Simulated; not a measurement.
Level of theory: DFT PBE, scalar-relativistic, plane waves, PAW. Settings: cutoff 420 eV, Γ-centred meshes spaced at most about 0.3 Å⁻¹, and about 0.25 Å⁻¹ or finer for metals (2π included), Gaussian smearing. No spin polarisation.

Each guess is relaxed in cell and atoms at zero pressure, on a coarse mesh first where it starts far from rest and then on a converged one. The steps can't lower the symmetry of the start, but it can rise. Energies are static (0 K, no zero-point motion).

Two unrelaxed guesses for CaC:

Guess 1.

```cif
data_structure
_symmetry_space_group_name_H-M 'R-3m:H'
_symmetry_Int_Tables_number 166
_cell_length_a 3.6725
_cell_length_b 3.6725
_cell_length_c 8.9432
_cell_angle_alpha 90.000
_cell_angle_beta 90.000
_cell_angle_gamma 120.000
_cell_volume 104.46
loop_
_atom_site_label
_atom_site_type_symbol
_atom_site_symmetry_multiplicity
_atom_site_Wyckoff_symbol
_atom_site_fract_x
_atom_site_fract_y
_atom_site_fract_z
_atom_site_occupancy
Ca1 Ca 3 a 0.00000 0.00000 0.00000 1
C1 C 3 b 0.33333 0.66667 0.16667 1
```

Guess 2.

```cif
data_structure
_symmetry_space_group_name_H-M 'Fm-3m'
_symmetry_Int_Tables_number 225
_cell_length_a 5.2420
_cell_length_b 5.2420
_cell_length_c 5.2420
_cell_angle_alpha 90.000
_cell_angle_beta 90.000
_cell_angle_gamma 90.000
_cell_volume 144.04
loop_
_atom_site_label
_atom_site_type_symbol
_atom_site_symmetry_multiplicity
_atom_site_Wyckoff_symbol
_atom_site_fract_x
_atom_site_fract_y
_atom_site_fract_z
_atom_site_occupancy
Ca1 Ca 4 b 0.50000 0.00000 0.00000 1
C1 C 4 a 0.00000 0.00000 0.00000 1
```

Task: Do they relax into the same structure? If not, which is lower?

Result: No. Guess 1 ends lower, by 178 meV/atom. Guess 1: R-3m at 17.4 Å³/atom → Pm-3m (caesium chloride type) at 15.2 Å³/atom; Guess 2: Fm-3m at 18.0 Å³/atom → Fm-3m (rock salt type) at 17.8 Å³/atom. Counting C atoms around Ca (those within 1.25 times the shortest such distance or 1.15 times the sum of covalent radii), the end of guess 1 has Ca 8 and the end of guess 2 has Ca 6. End of guess 1. Conventional cell: a = 3.120 Å. Around Ca lie 8 C at 2.70 Å and 6 Ca at 3.12 Å; around C lie 8 Ca at 2.70 Å and 6 C at 3.12 Å. End of guess 2. Conventional cell: a = 5.226 Å. Around Ca lie 6 C at 2.61 Å; C is surrounded by 6 Ca at 2.61 Å.

Ends held by symmetry can be saddle points. Neither end is the lowest form computed: that has space group P-3m1 (No. 164) and lies 1.01 eV/atom below the better end. Even the lowest of the cells shown lies +1.08 eV/atom against the elements. Some structure types and database cells were kept out of the candidates from the start, so a known form may be missing.
